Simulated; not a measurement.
# RhI3 (ReO3 type): equation of state

An exercise on one series of results from a longer session: the logs are not shown, and one member is left open.

Computed with an electronic-structure code (DFT PBE, scalar-relativistic, plane waves, PAW, unless a step's input says otherwise).

## The structure to begin with

Symmetry: Pm-3m, No. 221, cubic system. Conventional cell: a = 5.453 Å, b = 5.453 Å, c = 5.453 Å, α = 90.00°, β = 90.00°, γ = 90.00°. Rh (site symmetry m-3m) has 6 I at 2.73 Å in its first shell of neighbours. I (site symmetry 4/mmm) has 2 Rh at 2.73 Å in its first shell of neighbours.

Structure file:

```xyz
4
Lattice="5.4526 0.0000 0.0000 0.0000 5.4526 0.0000 0.0000 0.0000 5.4526" Properties=species:S:1:pos:R:3 pbc="T T T"
Rh    0.0000    0.0000    0.0000
I     2.7263    0.0000    0.0000
I     0.0000    0.0000    2.7263
I     0.0000    2.7263    0.0000
```

This cell comes from an earlier session at PBE: 40.527 Å³/atom at 0.04 GPa, on a 6×6×6 mesh.

Volume factors to run: 0.980, 1.020, 0.960, 1.040, 1.070, 1.100, 0.945.

Set-up of the first run:

input.yaml

```yaml
crystal:
  lattice:
    - [5.4159581474, 0.0, 0.0]
    - [0.0, 5.4159581474, 0.0]
    - [0.0, 0.0, 5.4159581474]
  atoms:
    - { symbol: Rh, position: [0.0, 0.0, 0.0] }
    - { symbol: I, position: [0.5, 0.0, 0.0] }
    - { symbol: I, position: [0.0, 0.0, 0.5] }
    - { symbol: I, position: [0.0, 0.5, 0.0] }
basis:
  ecutwfc: 420
  ecutrho_ratio: 4
kpoints:
  mp_grid: { grid: [6, 6, 6] }
hamiltonian:
  xc: pbe
scf:
  occupations: { method: gaussian, width: 0.05 }
output:
  forces: true
  stress: true
  eigenvalues: true
```

On the command line:

```bash
> dft run input.yaml --threads 2 --pin off --max-ram 2662MiB --backend cpu --events-out ev --progress --plain --runs-dir out
```

Steps of the session up to this table: At 0.980 of the relaxed volume; Volume × 1.020; Scaling the volume by 0.960; Volume × 1.040; Scaling the volume by 1.070; Scaling the volume by 1.100; At 0.945 of the relaxed volume.

One of the session's tables, all rows but one given; the rest of the session is left out.

It belongs to the step «The fit». 

```
volume (Å³/atom)  energy (meV/atom)  pressure (GPa)
          38.298              15.17            2.29
          38.906                  ?               ?
          39.716               1.97            0.77
          40.527               0.00            0.04
          41.337               1.51           -0.61
          42.148               6.10           -1.18
          43.363              17.97           -1.92
          44.579              34.93           -2.52
```

**Question.** Estimate the row for volume (Å³/atom) = 38.906.

Worked estimate for «energy (meV/atom)». A straight line through the neighbours (38.298, 15.17) and (39.716, 1.97) gives 15.17 + (1.97 − 15.17) × (38.906 − 38.298) / (39.716 − 38.298) = 9.51; a parabola fitted to 3 rows on both sides gives 7.99.

**Answer.** energy (meV/atom): 7.87; pressure (GPa): 1.60. In «energy (meV/atom)» the line misses by +1.64 and the parabola by +0.12.

Caveats from the session: Warnings in the runs' records: xc potential rough in thin density.

Cost: 8 of the runs behind this (PBE single point; inputs of 4 atoms) took 3.1 to 25 s of wall time each (median 3.4 s), on 2 threads of Arm Neoverse V2. The hosts were shared with other jobs. The program was a development build.
